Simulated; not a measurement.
## SiGe4Pt: competing structures

Theory: DFT PBE, scalar-relativistic, plane waves, PAW. All cells share a 420 eV cutoff and Γ-centred k meshes spaced at most about 0.3 Å⁻¹ (about 0.25 or finer for metals, 2π included). No spin polarisation.

Formation energies are uncorrected and refer to the elements' standard structures at the same level.

These are static total energies at zero pressure. Only the structures computed here compete, so a lower one can exist. Weakly bound directions are ill-defined at this level, which has no dispersion term (I4/mmm at 18.7 Å³/atom), and this can change margins and order among such cells. These runs have no spin–orbit coupling, which can matter for Pt.

Invented guesses were relaxed alike, and ends that match in structure were merged. ΔE counts from the first row. Coordination counts Ge or Si atoms around Pt (for each partner element, those within 1.25 times its shortest distance or 1.15 times the sum of covalent radii, where it is the nearest in units of that sum or under 1.3; the shortest distance is added where it is long for a bond). The ends were matched against large subsets of the Crystallography Open Database and the Materials Project, so a missing match doesn't prove that a structure is unreported.

| # | reached from | type and space group | atoms | Å³/atom | coordination | ΔE (meV/atom) | gap on mesh (eV) | in databases |
| --- | --- | --- | --- | --- | --- | --- | --- | --- |
| 1 | Zr4FeNi type (I422) | I422 (No. 97) | 6 | 18.1 | Pt 10 | 0 | 0.00 | no match |
| 2 | random cell | I4/mmm (No. 139) | 6 | 18.7 | Pt 12 | 64 | 0.00 | no match |
| 3 | random cell | I4/mmm (No. 139) | 6 | 23.1 | Pt 6 | 187 | 0.00 | no match |
| 4 | ZrZnNi4 type (F-43m) | F-43m (No. 216) | 6 | 18.9 | Pt 12 from 3.2 Å | 465 | 0.00 | no match |

The lowest: Space group I422 (No. 97), tetragonal, a = 6.198 Å, c = 5.646 Å. Si has 8 Ge at 2.74 Å and 2 Pt at 2.82 Å; Ge is surrounded by 1 Ge at 2.68 Å, 2 Pt at 2.74 Å, 2 Si at 2.74 Å and 10 Ge at 3.30–3.40 Å; around Pt lie 8 Ge at 2.74 Å and 2 Si at 2.82 Å. Its energy over the elements is +0.13 eV/atom. A positive value: parting into the elements would lower its energy. An observed structure of this formula, if there is one, may be missing.

Space group I422 (No. 97). a = 6.198 Å, b = 6.198 Å, c = 5.646 Å, α = 90.00°, β = 90.00°, γ = 90.00°
| atom | site | symmetry | x | y | z |
| --- | --- | --- | --- | --- | --- |
| Si | 2b | 422 | 0.0000 | 0.0000 | 0.5000 |
| Ge | 8j | ..2 | 0.1530 | 0.6530 | 0.2500 |
| Pt | 2a | 422 | 0.0000 | 0.0000 | 0.0000 |

The second: Space group I4/mmm (No. 139), tetragonal, a = 3.888 Å, c = 14.880 Å. Si has 4 Pt at 2.75 Å and 8 Ge at 2.89 Å; around Ge lie 4 Ge at 2.75 Å, 2 Pt at 2.89 Å, 2 Si at 2.89 Å and 1 Ge at 3.15 Å; around Pt lie 4 Si at 2.75 Å and 8 Ge at 2.89 Å. Counting Ge or Si atoms around Pt, the first has Pt 10 and the second has Pt 12. Cells relaxed within their symmetry can be saddle points. Some candidate types were left out of the draw beforehand, so a known form may be missing.
